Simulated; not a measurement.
CsCaBr₃ (cubic perovskite), relaxed with r2SCAN. The symmetry is Pm-3m (No. 221, cubic); a = 5.707 Å in the conventional setting, 37.17 Å³ an atom. Cs has 12 Br at 4.04 Å; Ca has 6 Br at 2.85 Å; Br has 2 Ca at 2.85 Å and 4 Cs at 4.04 Å.

The axes x, y and z are those of this cell:
```yaml
crystal:
  lattice:
    - [5.70656, 0.00000, 0.00000]
    - [0.00000, 5.70656, 0.00000]
    - [0.00000, 0.00000, 5.70656]
  atoms:
    - { symbol: Cs, position: [0.00000, 0.00000, 0.00000] }
    - { symbol: Ca, position: [0.50000, 0.50000, 0.50000] }
    - { symbol: Br, position: [0.50000, 0.50000, 0.00000] }
    - { symbol: Br, position: [0.50000, 0.00000, 0.50000] }
    - { symbol: Br, position: [0.00000, 0.50000, 0.50000] }
```

Unstrained: With PBE the valence top lies at R and the conduction bottom at Γ, 4.484 eV higher; the smallest vertical gap, at Γ, is 4.732 eV. With r2SCAN the valence top lies at R and the conduction bottom at Γ, 5.204 eV higher; the smallest vertical gap, at Γ, is 5.461 eV. With HSE06 the valence top lies at R and the conduction bottom at Γ, 5.637 eV higher; the smallest vertical gap, at Γ, is 5.895 eV. Meshes: PBE 4×4×4, r2SCAN 4×4×4, HSE06 4×4×4. Strains are changes of length per length. After each strain the atoms were relaxed again with r2SCAN within the symmetry that the strain leaves, so tilts or polar shifts that break it weren't tested; points keep the names that they have in the unstrained zone. All values are calculated for a non-magnetic cell, which may be hypothetical.

Q: Estimate what uniaxial +1.0 % along x, other directions held does to the gap.

A: PBE: the gap goes from 4.484 to 4.445 eV (-0.039 eV). r2SCAN: the gap goes from 5.204 to 5.163 eV (-0.041 eV). HSE06: the gap goes from 5.637 to 5.596 eV (-0.041 eV). The r2SCAN energy rises by 0.5 meV an atom.

Q: One strain changed the r2SCAN stress by xx -1.40, yy -1.40, zz -1.40 GPa (compression positive) and the gap by -0.216 eV (PBE), -0.225 eV (r2SCAN), -0.226 eV (HSE06). Which kind of strain was it, and roughly how large?

A: Isotropic +2.5 % on every length. The pattern of the stress gives the kind; the size needs the stiffness, so it is an estimate.

Q: One strain changed the r2SCAN stress by xx -0.25, yy -0.25, zz -1.26 GPa (compression positive) and the gap by -0.118 eV (PBE), -0.124 eV (r2SCAN), -0.123 eV (HSE06). Which kind of strain was it, and roughly how large?

A: Uniaxial +3.0 % along z, other directions held. The pattern of the stress gives the kind; the size needs the stiffness, so it is an estimate.

Q: Estimate what isotropic -5.0 % on every length does to the gap.

A: PBE: the gap goes from 4.484 to 4.628 eV (+0.144 eV). r2SCAN: the gap goes from 5.204 to 5.192 eV (-0.012 eV). HSE06: the gap goes from 5.637 to 5.945 eV (+0.308 eV). The r2SCAN energy rises by 71.6 meV an atom.

Spin-orbit coupling is left out.

The meshes of the hybrids are coarse, so their gaps aren't converged to the digits shown.

Wall time of the runs with 5 atoms in the input: PBE single point (5 runs), 2 to 3.7 s each; r2SCAN single point (5 runs), 4.2 to 9.1 s each; HSE06 single point (5 runs), 83 s to 3.3 min each. They ran on 2 threads (processor not recorded). Launch command: `dft run input.yaml --threads 2 --pin off --max-ram 2211MiB --backend cpu --events-out ev --progress --plain --runs-dir out`. The times give a sense of scale, and aren't a controlled comparison. The program was a development build.
